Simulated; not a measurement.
Stackings of close-packed layers of Fe (one atom a layer), each relaxed to a stress under 0.05 GPa; h and k mark layers whose two neighbours have the same or different letters; energies count from the stacking AB (P6_3/mmc).

Computed with an electronic-structure code, DFT PBE, scalar-relativistic, plane waves, PAW.

Plane waves to 420 eV, a k mesh through Γ of 21×21×6 on the computed 4-atom cell and Gaussian smearing (0.10 eV); no spin polarisation.

Start (ABAC (khkh)):

```xyz
4
Lattice="2.4606 0.0000 0.0000 -1.2303 2.1310 0.0000 0.0000 0.0000 7.7798" Properties=species:S:1:pos:R:3 pbc="T T T"
Fe    0.0000    0.0000    0.0000
Fe    0.0000    1.4206    1.9450
Fe    0.0000    0.0000    3.8899
Fe    1.2303    0.7103    5.8349
```

Question: What does the relaxation give?

Answer: The free energy falls by 3 meV/atom.

| Property | Result |
| --- | --- |
| excess energy (meV/atom) | 56.8 |
| spacing of like layers (Å) | 1.972 |
| a (Å) | 2.449 |
| gap on the mesh (eV) | 0 |

Relaxed structure:
```yaml
crystal:
  lattice:
    - [2.44897, 0.00000, 0.00000]
    - [-1.22449, 2.12087, 0.00000]
    - [0.00000, 0.00000, 7.88797]
  atoms:
    - { symbol: Fe, position: [0.00000, 0.00000, 0.00000] }
    - { symbol: Fe, position: [0.33333, 0.66667, 0.25000] }
    - { symbol: Fe, position: [0.00000, 0.00000, 0.50000] }
    - { symbol: Fe, position: [0.66667, 0.33333, 0.75000] }
```

Spin polarisation was left out, and a magnetic state may lie lower.

Small energy differences in metals hang on the k mesh (about 10 mJ/m² or 1 to 2 meV/atom on the mesh of the relaxation).

Time: 37 s on 2 threads of Arm Neoverse V2, with other jobs on the host, peak memory 0.51 GiB.

The reference crystal is a form of Fe, which isn't its usual structure.